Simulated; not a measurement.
Runs of the program on MgSe. It takes space group P-6m2 (No. 187, hexagonal). Conventional cell: a = 4.490 Å, b = 4.490 Å, c = 2.759 Å, α = 90.00°, β = 90.00°, γ = 120.00°. Mg (site symmetry -6m2) has 2 Mg at 2.76 Å and 6 Se at 2.94 Å as nearest neighbours. Se (site symmetry -6m2) has 2 Se at 2.76 Å and 6 Mg at 2.94 Å as nearest neighbours. The cell was built by a generator and needn't be a form met in nature.

```csv
task,level,spin,cell,k mesh,points for each segment of the path,gap on the mesh (eV),pressure (GPa)
band structure,PBEsol,"SOC, no magnetisation",as given,5 × 5 × 7,14,none,(a)
relaxation of cell and atoms,RPBE,off,relaxed,7 × 7 × 10,-,0.83,0.0
band structure,RPBE,off,as given,7 × 7 × 10,14,none,4.2
band structure,revPBE,off,as given,7 × 7 × 10,14,none,3.9
```

Alike in all rows: potentials or basis built-in PAW; cutoff (eV) 420; smearing fermi-dirac 0.05 eV.

Q: Estimate the missing entries.

A: (a) 2.2.

Caveats: the PAW data sets come from PBE, with cores solved anew for the run's functional, which leaves a small shift of forces and pressure; odd divisions of the mesh miss points on the zone boundary, where band edges often lie, so the gap on the mesh can be too wide (some runs); the plane-wave basis is chosen anew once the cell has moved, so the energies of steps on either side of that aren't comparable (some runs).

A k mesh can miss the band edges, and rows without SOC leave out spin-orbit coupling on Se.

A gap of «none» marks a metal or a gap under the smearing width.

Wall time of the runs with 2 atoms in the input: RPBE band structure, 4 s; revPBE band structure, 4.1 s; PBEsol band structure with spin-orbit coupling, 17 s; RPBE cell relaxation, 25 s. They ran on 2 threads of Arm Neoverse V2. Launch command: `dft run input.yaml --threads 2 --pin off --max-ram 5632MiB --backend cpu --events-out ev --progress --plain --runs-dir out`. Each time covers all that its run computed. The hosts were shared with other jobs. The program was a development build.
